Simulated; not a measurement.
MoWS4: computed properties

All numbers below come from an electronic-structure code, DFT PBE, scalar-relativistic, plane waves, PAW.

Settings: cutoff 420 eV, Γ-centred mesh 12×12×2 on the computed 6-atom cell, Gaussian smearing of 0.02 eV; no spin polarisation.

The structure is relaxed at this level of theory with its symmetry kept, and needn't be the ground state of this composition.

Space group P-6m2 (No. 187), hexagonal, a = 3.186 Å, c = 14.846 Å. Mo has 6 S at 2.41 Å; around W lie 6 S at 2.42 Å; S on its first site is surrounded by 3 W at 2.42 Å; S on its second site is surrounded by 3 Mo at 2.41 Å.

| Quantity | Value |
| --- | --- |
| Volume per atom | 21.76 Å³ |
| Formation energy from the elements' standard states (uncorrected) | -0.863 eV/atom |
| Kohn–Sham band gap | 1.33 eV, indirect from Γ to (0.333, 0.333, -0.003) |
| Orbital (Löwdin) character of the top 1 eV of the valence band | W 5d 35 %, Mo 4d 31 %, S 3p 29 % |
| Orbital (Löwdin) character of the lowest 1 eV of the conduction band | Mo 4d 46 %, S 3p 32 %, W 5d 16 % |
| Electron masses at the edge by direction of the standard setting (m_e; one valley, along these axes only; no spin-orbit coupling) | x: 0.45; y: 0.45; z: over 30 |
| Hole masses at the edge by direction of the standard setting (m_e; one valley, along these axes only; no spin-orbit coupling) | x: 1.6; y: 1.6; z: 1.0 |
| Bader charge by site (e) | Mo (1 in the cell) 1.24, W (1 in the cell) 1.38, S (2 in the cell) -0.69, S (2 in the cell) -0.62 |

Spin-orbit coupling is left out, which matters for the bands of heavy elements. The cell holds layers, chains or molecules and no dispersion correction was added, so their binding is poorly described.

A magnetic start lost its moments in a first run, so spin was left out; other magnetic orders weren't tried.

The cell was found from a structure generator's guess, not taken from experiment. Kohn–Sham gaps at this level usually fall short of measured ones. Löwdin shares on free-atom orbitals overweight diffuse shells in the empty bands.

Wall times with 6 atoms in the input, where recorded: PBE cell relaxation, 16 s; PBE single point (2 runs), 8.9 to 70 s each. They ran on one thread of Intel Xeon 6975P-C (Granite Rapids). Launch command: `dft run input.yaml --threads 1 --pin off --max-ram 2560MiB --backend cpu --events-out ev --progress --plain --runs-dir out`. Each time covers all that its run computed. The hosts were shared with other jobs. The program was a development build.
